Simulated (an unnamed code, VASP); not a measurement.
One calculation of Cr, two programs

The input INCAR:

```
SYSTEM = Cr
ALGO     = Normal         ! electronic algorithm
EDIFF    = 1E-7           ! SCF threshold, eV
ENCUT    = 520            ! plane-wave cutoff, eV
GGA      = RP             ! functional
ISIF     = 2              ! what is computed and relaxed
ISMEAR   = -1             ! smearing method
LASPH    = .TRUE.         ! aspherical terms in the spheres
LCHARG   = .TRUE.         ! write CHGCAR
LELF     = .TRUE.         ! ELF
LREAL    = .FALSE.        ! projectors in reciprocal space
LVHAR    = .TRUE.       
LWAVE    = .FALSE.        ! write WAVECAR
NBANDS   = 19             ! bands
NELM     = 100            ! most SCF steps
PREC     = Accurate       ! precision mode
SIGMA    = 0.1            ! smearing width, eV
```

Contents of KPOINTS:

```
k-points
0
G
  16 16 8
  0 0 0
```

Contents of POSCAR:

```
Cr
1.0
    2.6034163211      0.0000000000      0.0000000000
   -1.3017081605      2.2546246707      0.0000000000
    0.0000000000      0.0000000000      4.6506281916
Cr
2
Direct
    0.3333333333      0.6666666667      0.2500000000
    0.6666666667      0.3333333333      0.7500000000
```

Input for the unnamed code:

```yaml
crystal:
  lattice:
    - [2.6034163211, 0.0, 0.0]
    - [-1.3017081605, 2.2546246707, 0.0]
    - [0.0, 0.0, 4.6506281916]
  atoms:
    - { symbol: Cr, position: [0.3333333333, 0.6666666667, 0.25] }
    - { symbol: Cr, position: [0.6666666667, 0.3333333333, 0.75] }
hamiltonian:
  xc: rpbe
  pseudopotentials:
    kind: paw
    paw:
      Cr: "pseudopotentials/Cr.paw"
basis:
  ecutwfc: 420
  fft_grid_basis: typed
kpoints:
  mp_grid: { grid: [16, 16, 8], shift: [0, 0, 0] }
magnetization:
  spin_polarized: false
scf:
  occupations: { method: fermi_dirac, width: 0.1 }
  lower_state_search: "off"
output:
  stress: true
```

Alike in both runs: task single point; functional RPBE; k mesh 16 × 16 × 8; occupations fermi-dirac, width 0.1 eV; no spin polarisation.

```csv
,VASP,unnamed code
version,VASP 6.6.1,unnamed code
potentials or method,"VASP PAW PBE potentials, release 64 (Cr_pv)","plane waves (420 eV) with PAW, scalar-relativistic"
plane-wave cutoff (eV),520,420
valence electrons in the cell,24,28
```

VASP gave:

- pressure (GPa): -19.8
- largest component of the traceless stress (GPa): 1.46

Task: What did the unnamed code give for the same quantities?

Result: Pressure (GPa): -19.6; largest component of the traceless stress (GPa): 1.40.

The functional is the same, so the differences come from potentials, cutoffs and numerics. The two sets of potentials don't hold the same shells in valence.

Caveats: so large a pressure means that the cell lies far from this level's equilibrium, or that cutoff or potentials fall short (VASP); the potentials were made for another functional, which shifts forces and pressure (VASP); the run has no spin polarisation. Spin polarisation is off, so any magnetic state and its effect on volume and gap are missing.

Run times:

|  | unnamed code | VASP |
| --- | --- | --- |
| wall time | 1.8 s | not given |
| run on | 2 threads | 1 core |
| processor | Arm Neoverse V2 | Intel Xeon Platinum 8375C (Ice Lake) |
| launch command | not recorded | `mpirun -np 1 vasp_std > vasp.out` |

Each time is that of a single run on a host shared with other jobs, which can slow it. A run may also have computed things that aren't shown. The unnamed code was a development build.
